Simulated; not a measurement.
## Structures of Li2H2Pd: which is lowest?

Plane-wave DFT with scalar-relativistic PAW potentials, cutoff 420 eV, Γ-centred meshes chosen by cell and gap, Gaussian smearing with energies taken to zero width. Every cell was relaxed (cell and atoms) in a run of its own, within the symmetry of its start. Functional: PBE.

Relaxed structures (starts from databases or built by putting these elements on another compound's sites):
A. P4/nmm, 10 atoms in the computed cell, a = 3.713 Å, c = 6.594 Å; sites (symmetry × multiplicity) Li -4m2 × 2 + 4mm × 2, H -4m2 × 2 + 4mm × 2, Pd 4mm × 2; start: built
B. R-3m, 5 atoms in the computed cell, a = 2.963 Å, c = 21.260 Å; sites (symmetry × multiplicity) Li 3m × 6, H 3m × 6, Pd -3m × 3; start: built

Task: Rank them by energy. Could pressure change the order?

Result:
| structure | group | E − E(lowest) (meV/atom) | V (Å³/atom) | gap on mesh (eV) |
| --- | --- | --- | --- | --- |
| A | P4/nmm | 0.0 | 9.09 | 0.00 |
| B | R-3m | 40 | 10.78 | 0.00 |

A is lowest, 40 meV/atom under B. The lowest is also the densest of these, so pressure wouldn't bring one of the others in at first order. Other structures may lie lower than all of these, and vibrations aren't counted.

Of two timed runs behind this (PBE cell relaxation; inputs of 5 to 10 atoms), the shorter took 62 s of wall time and the longer 87 s, on one thread of Arm Neoverse V1. Launch command: `dft run input.yaml --threads 1 --pin off --max-ram 2560MiB --backend cpu --events-out ev --progress --plain --runs-dir out`. The hosts were shared with other jobs. The program was a development build.
